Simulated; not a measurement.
# Structure relaxation of Sr2NCl

All numbers below come from DFT PBEsol, scalar-relativistic, plane waves, PAW. Cutoff 420 eV, Γ-centred k mesh, Gaussian smearing, no spin polarisation in the final step.

The start puts Sr2NCl on the sites of a reported LaBi2Au cell (P4/nmm, No. 129), with N in place of La, Cl in place of Au, Sr in place of Bi, at a guessed volume.

```yaml
crystal:
  lattice:
    - [4.36270, 0.00000, 0.00000]
    - [0.00000, 4.36270, 0.00000]
    - [0.00000, 0.00000, 9.37655]
  atoms:
    - { symbol: Sr, position: [0.50000, 0.00000, 0.81800] }
    - { symbol: Sr, position: [0.00000, 0.50000, 0.18200] }
    - { symbol: Sr, position: [0.00000, 0.00000, 0.50000] }
    - { symbol: Sr, position: [0.50000, 0.50000, 0.50000] }
    - { symbol: N, position: [0.00000, 0.50000, 0.76220] }
    - { symbol: N, position: [0.50000, 0.00000, 0.23780] }
    - { symbol: Cl, position: [0.00000, 0.00000, 0.00000] }
    - { symbol: Cl, position: [0.50000, 0.50000, 0.00000] }
```

Cell and atoms relax at zero pressure; the relaxation can't lower the symmetry of the start. After a coarse first stage the cell is made exact in the group found at 0.06 Å.

The zero of energy is the elements' standard structures at the same level (Cl₂, N₂ as molecules); no fitted shifts are applied.

(1) Which crystal results?

(2) What are its volume, energy, density and gap?

## Answers

(1) It keeps P4/nmm (No. 129), but not the shape of the type it started on. Conventional cell: a = 4.615 Å, c = 9.505 Å. Sr on Wyckoff site c (2 atoms of the primitive cell) has 4 Cl at 2.88 Å; Sr on Wyckoff site b (2 atoms of the primitive cell) is coordinated by 4 N at 2.55 Å; N is coordinated by 4 Sr at 2.55 Å; Cl is coordinated by 4 Sr at 2.88 Å and 4 Cl at 3.26 Å.

Space group P4/nmm:1 (No. 129). a = 4.615 Å, b = 4.615 Å, c = 9.505 Å, α = 90.00°, β = 90.00°, γ = 90.00°
```csv
atom,site,symmetry,x,y,z
Sr,2c,4mm,0.5000,0.0000,0.8184
Sr,2b,-4m2,0.0000,0.0000,0.5000
N,2c,4mm,0.0000,0.5000,0.6150
Cl,2a,-4m2,0.0000,0.0000,0.0000
```

(2) The volume per atom is 25.30 Å³. The density is 3.69 g/cm³. The energy over the elements is -0.942 eV/atom and the gap on the 8×8×4 mesh is 0.28 eV.

The final run used a 8×8×4 mesh on its 8-atom cell and 0.01 eV smearing. Symmetry constrained the relaxation, so the result can be a saddle point. The steps took roughly 6 core-minutes in all.